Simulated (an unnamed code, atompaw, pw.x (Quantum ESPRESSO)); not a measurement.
# Equation-of-state test of one PAW (atompaw) potential (carbon (C))

| Quantity | Value |
| --- | --- |
| Element | carbon (C) |
| Generator | atompaw 4.2.0.5 |
| Type | PAW |
| Functional | PBE |
| Relativity | scalar-relativistic |
| Frozen core | [He] |
| Valence charge | 4 |
| Reference configuration | 2s2 2p2 |
| Partial waves | 2s (bound): rc 2.80 bohr; 2s channel at -0.6 Ry: rc 2.80 bohr; 2p (bound): rc 2.80 bohr; 2p channel at 0.5 Ry: rc 2.80 bohr; 3d channel at 0.25 Ry: rc 2.80 bohr |
| Local potential | troulliermartins scheme with l = 3 at 0 Ry, radius 2.75 bohr |
| Core correction | smooth core density matched at 1.60 bohr |
| Augmentation charge | sinc compensation charge, radius 2.45 bohr; PAW radius 2.80 bohr; waves and projectors: custom rrkj vanderbiltortho |

Crystal test: bcc C in pw.x 7.5, no spin, 18³ k-points, Fermi–Dirac smearing 0.01 Ry, cutoffs 40/400 Ry. The reference is all-electron LAPW (unnamed code) with the same functional, mesh and smearing; V0 and B0 come from Birch–Murnaghan fits to the pressures at five volumes. Errors are pseudo minus all-electron; Δ is the rms difference of the E(V) curves that follow from these fits, minima aligned, over ±6 % about the mean V0. Mesh and smearing are coarse, so the numbers serve the comparison and aren't converged zero-temperature values; the lattice is a test structure that the element need not adopt.

All-electron: a0 = 2.375 Å (V0 = 6.70 Å³/atom), B0 = 182.8 GPa.

Q: How far does the potential miss the all-electron equation of state?

A: converged, but broken (pressure over 100 GPa off). The pressure does not cross zero within the volumes sampled, so no fit is given. The largest radius (2.80 bohr) exceeds half the bond length (1.93 bohr), so the spheres overlap, which is one possible source of error among others. A pressure error of this size marks a broken potential; the numbers have no physical meaning.

```tsv
V (Å³/atom)	P all-electron (GPa)	P pseudo (GPa)
6.226	15.56	156.99
6.390	9.46	141.62
6.554	4.10	126.42
6.718	-0.60	111.70
6.882	-4.71	97.67
```

Q: At the middle volume, how do free energy and pressure move when the wave cutoff is lowered (ecutrho held at 400 Ry)?

A:

| cutoff (Ry) | shift of F (meV/atom) | shift of P (GPa) |
| --- | --- | --- |
| 18 | +11.2 | -0.24 |
| 24 | +4.8 | -0.45 |
| 32 | +1.4 | -0.02 |

The run at the middle volume (195 k-points, 7 iterations) took about 4.9 s on one core of a shared host (Intel(R) Xeon(R) Platinum 8488C, 192 threads, 744 GiB, load 83).
